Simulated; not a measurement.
# La vacancy in LaS

Computed with a plane-wave PAW code (scalar-relativistic, PAW set soft_2): PBEsol, no spin polarisation, 420 eV cutoff, k-mesh 3×3×3.

The relaxed host crystal (no gap at this level of theory):

```xyz
2
Lattice="0.0000 2.9027 2.9027 2.9027 0.0000 2.9027 2.9027 2.9027 0.0000" Properties=species:S:1:pos:R:3 pbc="T T T"
La    2.9027    2.9027    2.9027
S     0.0000    0.0000    0.0000
```

Supercell of 32 atoms, rows of the matrix [[-1,3,-1],[-1,-1,3],[3,-1,-1]] times the cell vectors; La vacancy at (0.500, 0.500, 0.500) in fractions of the cell above. Atoms are relaxed at the host's cell, from a start shaken by 0.05 Å near the defect.

Distances from the empty La site (Å), by shell of the perfect crystal:

| shell | perfect crystal | relaxed, charge 0 |
| --- | --- | --- |
| 6 S | 2.90 | 2.91 |

| charge | gap of the cell on the mesh (eV) |
| --- | --- |
| 0 | 0.00 |

Formation energy of the neutral defect: 2.97 eV, taking atoms from and to the elements' standard states (no corrections for gases), so it belongs to those chemical potentials alone.

Caveats: small supercell, so energies and levels can be off by tenths of an eV; one random start near the defect, so other minima are possible.

Wall times, where recorded: PBEsol cell relaxation (2 atoms), 2.2 s; PBEsol single point (32 atoms), 11 s; PBEsol relaxation (31 atoms), 3.4 min. They ran on 8 threads of Arm Neoverse V1. Each time covers all that its run computed. The machines were shared with other jobs. The program was a development build.
